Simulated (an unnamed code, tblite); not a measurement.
CsH: GFN2-xTB, run from Python

These are simulated results from tblite 0.8.0, not measurements. The cell was built from a prototype and was relaxed with r2SCAN in plane waves (unnamed code). Not every such cell is a known phase. All runs are without spin polarisation.

It is hexagonal, P6_3/mmc (No. 194); conventional cell a = 4.368 Å, c = 7.849 Å, 32.43 Å³ an atom. Cs is surrounded by 6 H at 3.20 Å; H is surrounded by 6 Cs at 3.20 Å.

tblite solves periodic systems at the zone centre alone, so the script builds a cluster of 3×3×1 conventional cells (36 atoms), which folds in a coarse mesh of k points.

Input script:

```python
import json
from ase import Atoms
from ase.build import make_supercell
from ase.units import Bohr, GPa, Hartree
from tblite.interface import Calculator

atoms = Atoms(['Cs', 'Cs', 'H', 'H'],
              cell=[[4.368229, 0.0, -0.0], [-2.184114, 3.782997, -0.0], [-0.0, -0.0, 7.84906]],
              scaled_positions=[[0.0, -0.0, -0.0], [0.0, -0.0, 0.5], [0.333333, 0.666667, 0.25], [0.666667, 0.333333, 0.75]],
              pbc=True)
cluster = make_supercell(atoms, [[3, 0, 0], [0, 3, 0], [0, 0, 1]])
calc = Calculator('GFN2-xTB', cluster.numbers, cluster.positions / Bohr, lattice=cluster.cell[:] / Bohr, periodic=cluster.pbc)
calc.set('temperature', 0.02 / Hartree)
calc.set('max-iter', 150)
res = calc.singlepoint()
levels = res.get('orbital-energies') * Hartree
nv = round(res.get('orbital-occupations').sum() / 2)
cells = len(cluster) // len(atoms)
out = {'energy_per_cell': res.get('energy') * Hartree / cells, 'homo': levels[nv - 1], 'lumo': levels[nv],
       'stress': (-res.get('virial') * Hartree / cluster.get_volume() / GPa).tolist(), 'charges': res.get('charges')[:len(atoms)].tolist(), 'electrons': 2 * nv / cells}
json.dump(out, open('results.json', 'w'))
for key, value in out.items():
    print(key, value)
```

Command: `python run.py`.

Output:

```
------------------------------------------------------------
  cycle        total energy    energy error   density error
------------------------------------------------------------
      1     -10.64502805313  -1.0756792E+01   5.8719619E-01
      2     -11.70461073185  -1.0595827E+00   1.9991211E-01
      3     -11.84364575795  -1.3903503E-01   1.1242517E+00
      4     -8.308980420022   3.5346653E+00   2.9803696E+00
      5     -8.748292277229  -4.3931186E-01   2.7739926E+00
      6     -11.02190164335  -2.2736094E+00   1.5340338E+00
      7     -11.72315679413  -7.0125515E-01   1.0062722E+00
      8     -11.92793831955  -2.0478153E-01   7.9455311E-01
      9     -12.24062431217  -3.1268599E-01   3.8482084E-01
     10     -12.32287720961  -8.2252897E-02   1.5177769E-01
     11     -12.32828088391  -5.4036743E-03   1.0983282E-01
     12     -12.33325208631  -4.9712024E-03   6.9012470E-02
     13     -12.33591107860  -2.6589923E-03   1.2541854E-02
     14     -12.33593146864  -2.0390039E-05   8.3176623E-03
     15     -12.33567681110   2.5465754E-04   1.7402251E-02
     16     -12.33594591141  -2.6910030E-04   4.3562020E-03
     17     -12.33593313640   1.2775008E-05   4.6182563E-03
     18     -12.33594448262  -1.1346221E-05   3.1991265E-03
     19     -12.33595304047  -8.5578487E-06   1.0644264E-03
     20     -12.33595263146   4.0900684E-07   1.1361513E-03
     21     -12.33595246035   1.7110948E-07   1.2052636E-03
     22     -12.33595244138   1.8968819E-08   1.2199090E-03
     23     -12.33595352879  -1.0874121E-06   6.5567117E-04
     24     -12.33595376942  -2.4063013E-07   4.0714746E-04
     25     -12.33595390433  -1.3490885E-07   1.6780527E-04
     26     -12.33595392482  -2.0483588E-08   7.6263735E-05
     27     -12.33595391886   5.9574887E-09   1.0850599E-04
     28     -12.33595393034  -1.1482296E-08   5.3259676E-06
------------------------------------------------------------

energy_per_cell -37.29760048637122
homo -14.83255724090608
lumo -10.264058265809037
stress [[1.5631936804215176, -0.0008237745613135766, -1.1542650616746206e-05], [-0.0008237745613135136, 1.562242406406857, -1.376902530210674e-05], [-1.1542650616788195e-05, -1.3769025302131494e-05, 6.742809362744065]]
charges [0.7350897408615791, 0.7350980776990365, -0.7351022435419405, -0.7350998277104515]
electrons 4.0
```

The cycle table is in hartree for the whole cluster, and the lines after it are in eV (the energy for one cell). The printed stress is in GPa and positive in compression, and the pressure is its mean diagonal.

GFN2-xTB gives a gap of 4.57 eV. On the same cell, plane-wave PBE (unnamed code, 12×12×4 k points and the special points) gives a gap of 2.29 eV and r2SCAN a gap of 2.60 eV; on shared hosts these took about 8.4 and 19 core-seconds on the 4-atom cell. Spin-orbit coupling, left out in all these runs, can cut or reorder the gap by tenths of an eV, up to about 1 eV with Pb or Bi. xTB was fitted to molecules, so gaps, charges and pressures of solids can be far off, and the gap also depends on the size of the cluster.

The same script was run on cells scaled at fixed shape and fractional coordinates:

```json
{"volume (Å³/atom)": "28.54", "energy (meV/atom)": "106.1", "pressure (GPa, positive in compression)": "5.92", "gap (eV)": "5.26"}
{"volume (Å³/atom)": "30.48", "energy (meV/atom)": "45.2", "pressure (GPa, positive in compression)": "4.27", "gap (eV)": "4.93"}
{"volume (Å³/atom)": "32.43", "energy (meV/atom)": "0.0", "pressure (GPa, positive in compression)": "3.29", "gap (eV)": "4.57"}
{"volume (Å³/atom)": "34.37", "energy (meV/atom)": "-36.6", "pressure (GPa, positive in compression)": "2.79", "gap (eV)": "4.15"}
{"volume (Å³/atom)": "36.32", "energy (meV/atom)": "-69.3", "pressure (GPa, positive in compression)": "2.65", "gap (eV)": "3.62"}
```

The minimum lies beyond the largest of these volumes.

xTB was fitted mostly to molecules, and a small cluster samples few k points, so gaps, pressures and kinks along a curve can be far from a solid's.

Spin-orbit coupling is left out.
